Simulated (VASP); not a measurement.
# WSeS in VASP: notebook, part 2 of 2

VASP 6.6.1. The steps go on from the part before.

## 3. Single point, PBE+D3(BJ)

Contents of INCAR:

```
SYSTEM = WSeS
ALGO     = Fast           ! electronic algorithm
DIPOL    = 0.5 0.5 0.500
EDIFF    = 1E-6           ! SCF threshold, eV
ENCUT    = 520            ! plane-wave cutoff, eV
GGA      = PE             ! functional
IDIPOL   = 3            
ISIF     = 2              ! what is computed and relaxed
ISMEAR   = 0              ! smearing method
IVDW     = 12             ! dispersion correction
LASPH    = .True.         ! aspherical terms in the spheres
LCHARG   = .False.        ! write CHGCAR
LDIPOL   = .True.       
LREAL    = .False.        ! projectors in reciprocal space
LWAVE    = .False.        ! write WAVECAR
NBANDS   = 20             ! bands
NELM     = 60             ! most SCF steps
PREC     = Accurate       ! precision mode
SIGMA    = 0.1            ! smearing width, eV
```

Contents of KPOINTS:

```
k-points
0
Gamma
  6 6 1
  0 0 0
```

Contents of POSCAR:

```
WSeS
1.0
    3.5375667200      0.0000000000      0.0000000000
   -1.7687833600      3.0636226471      0.0000000000
    0.0000000000      0.0000000000     32.0000000000
W S Se
1 1 1
Direct
    0.0000000000      0.0000000000      0.5000000000
    0.3333333333      0.6666666667      0.5518928864
    0.3333333333      0.6666666667      0.4481071136
```

Potentials or basis: VASP PAW PBE potentials, release 64 (W_sv, S, Se).

Command:

```
> cat potpaw_PBE.64/W_sv/POTCAR potpaw_PBE.64/S/POTCAR potpaw_PBE.64/Se/POTCAR > POTCAR
> mpirun -np 1 vasp_std > vasp.out
```

OUTCAR:

```text
SYSTEM = WSeS
   EDIFF = 1E-6
   ENCUT = 520
   GGA = PE
   ISIF = 2
   ISMEAR = 0
   IVDW = 12
   LASPH = .True.
   LREAL = .False.
   NELM = 60
   PREC = Accurate
 IVDW          = 12

 ion  position               nearest neighbor table
   1  0.000  0.000  0.500-   2 2.63   3 2.63   2 2.63   3 2.63   2 2.63   3 2.63
   2  0.333  0.667  0.552-   1 2.63   1 2.63   1 2.63
   3  0.333  0.667  0.448-   1 2.63   1 2.63   1 2.63

  LATTYP: Found a hexagonal cell.
 ALAT       =     3.5375667200
 C/A-ratio  =     9.0457657856

  Lattice vectors:

 A1 = (   3.5375667200,   0.0000000000,   0.0000000000)
 A2 = (  -1.7687833600,   3.0636226471,   0.0000000000)
 A3 = (   0.0000000000,   0.0000000000,  32.0000000000)

Analysis of symmetry for initial positions (statically):
=====================================================================
 Subroutine PRICEL returns:
 Original cell was already a primitive cell.

 Routine SETGRP: Setting up the symmetry group for a
 hexagonal supercell.

 Subroutine GETGRP returns: Found  6 space group operations
 (whereof  6 operations were pure point group operations)
 out of a pool of 24 trial point group operations.

[... 154 lines left out ...]
 cond. band min:      -2.5765377351   @ k =   0.3333   0.3333   0.0000
 fundamental gap:      0.8599576946
 Fermi energy:        -3.0028339470

 k-point     1 :       0.0000    0.0000    0.0000
  band No.  band energies     occupation
      1     -78.0880      2.00000
      2     -42.1706      2.00000
      3     -42.1706      2.00000
      4     -42.1391      2.00000
      5     -17.3176      2.00000
      6     -16.0233      2.00000
[... 150 lines left out ...]
     19       2.4416      0.00000
     20       5.1377      0.00000

------------------------ aborting loop because EDIFF is reached ----------------------------------------

 vacuum level on the upper side and lower side of the slab       (xc-potential included)         0.271        -0.331

 Edisp (eV)   -0.79207

 E8    (eV) :    -0.3668

  FORCE on cell =-STRESS in cart. coord.  units (eV):
  Direction    XX          YY          ZZ          XY          YZ          ZX
  --------------------------------------------------------------------------------------
  -------------------------------------------------------------------------------------
  Total      -8.95184    -8.95184    -6.05324     0.00000     0.00000     0.00000
  in kB     -41.35548   -41.35548   -27.96462     0.00000     0.00000     0.00000
  external pressure =      -36.89 kB  Pullay stress =        0.00 kB

 VOLUME and BASIS-vectors are now :
 -----------------------------------------------------------------------------
  energy-cutoff  :      520.00
  volume of cell :      346.81
      direct lattice vectors                 reciprocal lattice vectors
     3.537566720  0.000000000  0.000000000     0.282680181  0.163205478  0.000000000
    -1.768783360  3.063622647  0.000000000     0.000000000  0.326410957  0.000000000
     0.000000000  0.000000000 32.000000000     0.000000000  0.000000000  0.031250000

 POSITION                                       TOTAL-FORCE (eV/Angst)
 -----------------------------------------------------------------------------------
      0.00000      0.00000     16.00000         0.000000      0.000000      1.633461
     -0.00000      2.04242     17.66057        -0.000000     -0.000000     -2.634340
     -0.00000      2.04242     14.33943        -0.000000     -0.000000      1.000879
 -----------------------------------------------------------------------------------
    total drift:                                0.000000     -0.000000     -0.000012

  FREE ENERGIE OF THE ION-ELECTRON SYSTEM (eV)
  ---------------------------------------------------
  free  energy   TOTEN  =       -22.5150808063 eV

  energy  without entropy=      -22.5150808063  energy(sigma->0) =      -22.51508081

 vacuum level on the upper side and lower side of the slab         2.299         1.646
```

Wall time 3.7 min (1 thread of Intel Xeon Platinum 8259CL at 2.50GHz (Skylake/Cascade Lake), shared host); peak memory 0.48 GiB.

Results:

```
Free energy                : -22.5151 eV
Largest force              : 2.634 eV/Å
Band gap on the k mesh     : 0.86 eV, indirect (least direct gap 1.06 eV)
Dispersion energy per atom : -0.264 eV
```

Forces on the atoms (eV/Å):
```
W    0.000  0.000  1.633
S    0.000  0.000 -2.634
Se   0.000  0.000  1.001
```

Caveat: spin-orbit coupling is left out, which moves the levels of the heavy elements. As with any semilocal functional, this PBE gap is likely too small.
